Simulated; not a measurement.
**LaN (zincblende): gap against strain (uniaxial along x, other directions held)**

LaN built on the zincblende prototype, relaxed with r2SCAN, then strained (uniaxial along x, other directions held; changes of length per length, axes as in the cell below) with the atoms relaxed again within the symmetry that is left. The symmetry is F-43m (No. 216, cubic); conventional cell a = 5.605 Å, 22.01 Å³ an atom. Around La lie 4 N at 2.43 Å; around N lie 4 La at 2.43 Å. All values are calculated for a non-magnetic cell, which may be hypothetical.

```xyz
2
Lattice="0.0000 2.8024 2.8024 2.8024 0.0000 2.8024 2.8024 2.8024 0.0000" Properties=species:S:1:pos:R:3 pbc="T T T"
La    0.0000    0.0000    0.0000
N     1.4012    1.4012    1.4012
```

Gaps are the least over each mesh (PBE 8×8×8, r2SCAN 8×8×8, HSE06 6×6×6 when unstrained) and the special points, which keep their unstrained names; stress is the change from the unstrained cell, compression positive.

```tsv
strain (%)	gap, PBE (eV)	gap, r2SCAN (eV)	gap, HSE06 (eV)	edges, HSE06	stress along the strain, r2SCAN (GPa)	energy rise, r2SCAN (meV/atom)
-0.87	1.171	1.510	2.170	X → Γ	+0.88	0.5
0.0	1.172	1.510	2.170	X → Γ	0.00	0.0
+3.17	1.126	1.461	2.108	X → Γ	-3.23	7.0
+3.35	1.124	1.458	2.105	X → Γ	-3.41	7.9
+5.67	1.098	1.431	2.068	X → Γ	-5.78	22.5
```

Q: Estimate the row for a strain of -0.47 %.

A:
```tsv
strain (%)	gap, PBE (eV)	gap, r2SCAN (eV)	gap, HSE06 (eV)	edges, HSE06	stress along the strain, r2SCAN (GPa)	energy rise, r2SCAN (meV/atom)
-0.47	1.172	1.510	2.170	X → Γ	+0.48	0.2
```

Between zero and the nearest strains the slope of the HSE06 gap against strain is 0.000 eV per percent for negative and -0.019 for positive strain.

The runs are scalar-relativistic, without spin-orbit coupling.

The meshes of the hybrids are coarse, so their gaps aren't converged to the digits shown.

Timing: 21 timed runs behind this (inputs of 2 atoms) took 1.4 s to 3.4 min of wall time each (median 5.8 s), on 2 to 4 threads of Arm Neoverse V1 (where recorded). Among them: PBE band structure, 1.9 s on 2 threads; PBE single point (5 runs), 1.4 to 4.4 s each on 4 threads; r2SCAN single point (6 runs), 2.9 to 8.8 s each on 2 to 4 threads; PBE relaxation, 5.8 s on 2 threads; r2SCAN relaxation, 8.4 s on 2 threads; HSE06 single point (6 runs), 44 s to 3.4 min each on 2 to 4 threads. This isn't a like-for-like benchmark. Some hosts were shared, and the program was a development build.
